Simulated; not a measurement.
Below is a relaxed structure of Ta₂Ti₃N₅. The cell was found from a structure generator's guess, not taken from experiment.

All numbers below come from DFT PBE, scalar-relativistic, plane waves, PAW. Cutoff 420 eV, Γ-centred mesh, Gaussian smearing, no spin polarisation.

```
Ti Ta N
1.0
     2.78630    0.00000    0.00000
     0.00000    7.30652    2.53110
     0.00000   -7.30652    2.53110
Ti Ta N
3 2 5
Direct
  0.50000 0.07910 0.07910
  0.50000 0.66601 0.46727
  0.50000 0.46727 0.66601
  0.50000 0.25937 0.86131
  0.50000 0.86131 0.25937
  0.00000 0.80139 0.99886
  0.00000 0.40277 0.40277
  0.00000 0.99886 0.80139
  0.00000 0.59784 0.19941
  0.00000 0.19941 0.59784
```

Energies over the elements count from the elements' standard structures at the same level (N₂ as a molecule), with no fitted energy shifts.

(1) What space group does it have?

(2) What is its formation energy per atom?

(3) Is it a metal?

Results:

(1) Amm2 (No. 38), with Ti and Ta ordered on tungsten carbide sites. Conventional cell: a = 2.786 Å, b = 14.613 Å, c = 5.062 Å. Ti on a site of symmetry mm2 has 6 N at 2.15–2.20 Å, 6 Ti at 2.79–2.97 Å and 2 Ta at 2.91 Å; Ti on a site of symmetry m has 6 N at 2.18–2.19 Å, 5 Ti at 2.79–2.97 Å and 3 Ta at 2.89–2.95 Å; Ta is surrounded by 6 N at 2.18–2.21 Å, 4 Ta at 2.79–2.94 Å and 4 Ti at 2.89–2.95 Å; N on a site of symmetry m has 2 Ta at 2.18 Å and 4 Ti at 2.19–2.20 Å; 2 more sites not described.

(2) −1.26 eV/atom. A negative formation energy is needed for stability but isn't enough: competing phases decide.

(3) Yes, bands cross the Fermi level on the 14×8×8 mesh.

The last run used a 14×8×8 mesh (in the run's order of axes) for its 10-atom cell and Gaussian smearing of 0.10 eV. These runs have no spin–orbit coupling, which can matter for Ta. A structure relaxed within its symmetry needn't be a true minimum.

Wall times with 10 atoms in the input, where recorded: PBE single point, 35 s; PBE cell relaxation (2 runs), 3.1 to 3.9 min each. They ran on 4 threads of Intel Xeon at 2.5 GHz (Skylake/Cascade Lake). Launch command: `dft run input.yaml --threads 4 --pin off --max-ram 8192MiB --backend cpu --events-out ev --progress --plain --runs-dir out`. The times give a sense of scale, and aren't a controlled comparison. The hosts were shared, and the program was a development build.
